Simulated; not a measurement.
**YSi2 (MoSi2 type): a single-point run**

Aim: a sound single-point run of YSi2 (MoSi2 type). The structure is shown as the input types it.

Computed with an electronic-structure code (Kohn-Sham DFT, with the functional, basis and potentials that each input names (as first typed), unless a step's input says otherwise).

1 further run of the same task is left out (it didn't finish).

### Step 1. The structure to begin with

It takes space group I4/mmm (No. 139, tetragonal). The conventional cell has a = 3.393 Å, b = 3.393 Å, c = 9.956 Å, α = 90.00°, β = 90.00°, γ = 90.00°. Around Y (site symmetry 4/mmm) lie 10 Si at 2.95 to 3.14 Å. Around Si (site symmetry 4mm) lie 4 Si at 2.57 Å and 5 Y at 2.95 to 3.14 Å.

As a file:

```
CELL_PARAMETERS angstrom
-1.69643 1.69643 4.97800
1.69643 -1.69643 4.97800
1.69643 1.69643 -4.97800
ATOMIC_POSITIONS crystal
Y 0.00000 0.00000 0.00000
Si 0.29628 0.29628 0.00000
Si 0.70372 0.70372 0.00000
```

### Step 2. The calculation

File input.yaml:

```yaml
crystal:
  lattice:
    - [-1.6964299788, 1.6964299788, 4.9779996051]
    - [1.6964299788, -1.6964299788, 4.9779996051]
    - [1.6964299788, 1.6964299788, -4.9779996051]
  atoms:
    - { symbol: "Y", position: [0.0, 0.0, 0.0] }
    - { symbol: Si, position: [0.2962824567, 0.2962824567, 0.0] }
    - { symbol: Si, position: [0.7037175433, 0.7037175433, 0.0] }
basis:
  ecutwfc: 420
  ecutrho_ratio: 4
kpoints:
  mp_grid: { grid: [14, 14, 14] }
hamiltonian:
  xc: pbe
  hubbard: { sites: [{ species: "Y", l: d, u_eff: 20.0 }] }
scf:
  occupations: { method: gaussian, width: 0.05 }
  max_iter: 75
output:
  forces: true
  stress: true
```

Started as:

```sh
dft run input.yaml --threads 2 --pin off --max-ram 2662MiB --backend cpu --events-out ev --progress --plain --runs-dir out
```

What happens when this is run?

The run converged and reported no error, with warnings (filled band counts differ across k points). It gives a pressure of 38 GPa, which is large; a structure far from rest gives such values too, whatever the setting.

The suspect setting: hamiltonian.hubbard.sites is [{species: Y, l: d, u_eff: 20.0}]. A U of this value distorts the shell's occupations and the levels near the Fermi energy.

Run again and compare: delete hamiltonian.hubbard.sites.

Of two timed runs behind this (inputs of 3 atoms), the shorter needed 7.1 s of wall time and the longer 36 s, on 2 threads of Arm Neoverse V2. Of these: PBE single point, 36 s. The hosts were shared, so the times are rough. The program was a development build.
